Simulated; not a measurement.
Two states of EuB₂Rh₂

```
Rh Eu B
1.0
     0.07814    3.79952    0.02221
     3.83111    0.07814    0.00271
     1.95073    1.90692   -5.44471
Rh Eu B
2 1 2
Direct
  0.81111 0.26680 0.45565
  0.23848 0.74283 0.52650
  0.98833 0.99095 0.02176
  0.32666 0.30628 0.36591
  0.69825 0.63800 0.63818
```

Level: PBE, with U = 3.93 eV and J = 0.53 eV on Eu f, U = 1.37 eV and J = 0.89 eV on Rh d (all-electron-ortho-atomic projectors); 420 eV; 5×5×4 (shifted by 0, 0.5, 0.5 steps) mesh; cold occupations (width 0.0161 eV); the program, fixed geometry.

State A: Eu3 up (collinear spin). State B: no moments (no spin polarisation).

Q: Which state is lower, and how do they differ?

A: State A is lower by 1409.4 meV an atom at zero smearing.

| state | free energy (meV/atom) | largest moment in a small sphere (μB) | net moment (μB/cell) | gap on mesh (eV) | pressure (GPa) | largest force (eV/Å) |
| --- | --- | --- | --- | --- | --- | --- |
| A | 0.0 | 6.86 | 7.12 | metal | 11.7 | 4.52 |
| B | 1409.3 | 0.00 | 0.00 | metal | 8.7 | 4.46 |

Origin: a cell with some sites substituted, so it need not be a known compound. Caveats: the k mesh is coarse if the cell is a metal; atoms or cell far from equilibrium; open f shell without moments.

Of two timed runs behind this (inputs of 5 atoms), the shorter took 97 s of wall time and the longer 3 min, on one thread (processor not recorded). The program was a development build.
